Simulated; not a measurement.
The calculation used DFT PBE, scalar-relativistic, plane waves, PAW. Settings: cutoff 420 eV, Γ-centred meshes spaced at most about 0.3 Å⁻¹, and about 0.25 Å⁻¹ or finer for metals (2π included), Gaussian smearing. No spin polarisation in the final relaxations.

All energies are static (0 K, no zero-point motion). All come from trial cells, and lower structures may exist.

**Question.** Order these relaxed structures of AlB3Sb4 by energy, lowest first, with the energy over the lowest of them.
1.

Space group I-42m (No. 121). a = 5.536 Å, b = 5.536 Å, c = 10.986 Å, α = 90.00°, β = 90.00°, γ = 90.00°
```tsv
atom	site	symmetry	x	y	z
Al	2a	-42m	0.0000	0.0000	0.0000
B	2b	-42m	0.5000	0.5000	0.0000
B	4d	-4..	0.0000	0.5000	0.2500
Sb	8i	..m	0.2264	0.2264	0.3669
```

2.

Space group P-43m (No. 215). a = 5.535 Å, b = 5.535 Å, c = 5.535 Å, α = 90.00°, β = 90.00°, γ = 90.00°
```csv
atom,site,symmetry,x,y,z
Al,1b,-43m,0.5000,0.5000,0.5000
B,3d,-42.m,0.0000,0.5000,0.0000
Sb,4e,.3m,0.2344,0.7656,0.7656
```

3.

Space group P3m1 (No. 156). a = 3.842 Å, b = 3.842 Å, c = 13.066 Å, α = 90.00°, β = 90.00°, γ = 120.00°
| atom | site | symmetry | x | y | z |
| --- | --- | --- | --- | --- | --- |
| Al | 1b | 3m. | 0.3333 | 0.6667 | 0.0057 |
| B | 1c | 3m. | 0.6667 | 0.3333 | 0.2681 |
| B | 1c | 3m. | 0.6667 | 0.3333 | 0.7332 |
| B | 1b | 3m. | 0.3333 | 0.6667 | 0.5009 |
| Sb | 1c | 3m. | 0.6667 | 0.3333 | 0.4446 |
| Sb | 1c | 3m. | 0.6667 | 0.3333 | 0.9089 |
| Sb | 1b | 3m. | 0.3333 | 0.6667 | 0.2115 |
| Sb | 1b | 3m. | 0.3333 | 0.6667 | 0.6773 |

**Answer.** 1 (0 meV/atom), 3 (19 meV/atom), 2 (45 meV/atom). Forms: 1 Al and B ordered on zinc blende sites, I-42m; 3 Al and B ordered on wurtzite sites, P3m1; 2 Al and B ordered on zinc blende sites, P-43m. Counting Sb atoms around Al and B (those within 1.25 times the shortest such distance or 1.15 times the sum of covalent radii): cell 1 has Al 4, B 4; cell 3 has Al 4, B 4; cell 2 has Al 4, B 4. Even the lowest lies +0.36 eV/atom against the elements.

Spin–orbit coupling, which can matter for Sb, is left out. Cells relaxed within their symmetry can be saddle points. Some structure types and database cells were kept out of the candidates from the start, so a known form may be missing.

Cost: 3 of the runs behind this (PBE cell relaxation; inputs of 8 atoms) needed 3.7 to 8.6 min of wall time each, on one thread of Intel Xeon at 2.5 GHz (Skylake/Cascade Lake). Launch command: `dft run input.yaml --threads 1 --pin off --max-ram 2560MiB --backend cpu --events-out ev --progress --plain --runs-dir out`. The hosts were shared, and the program was a development build.
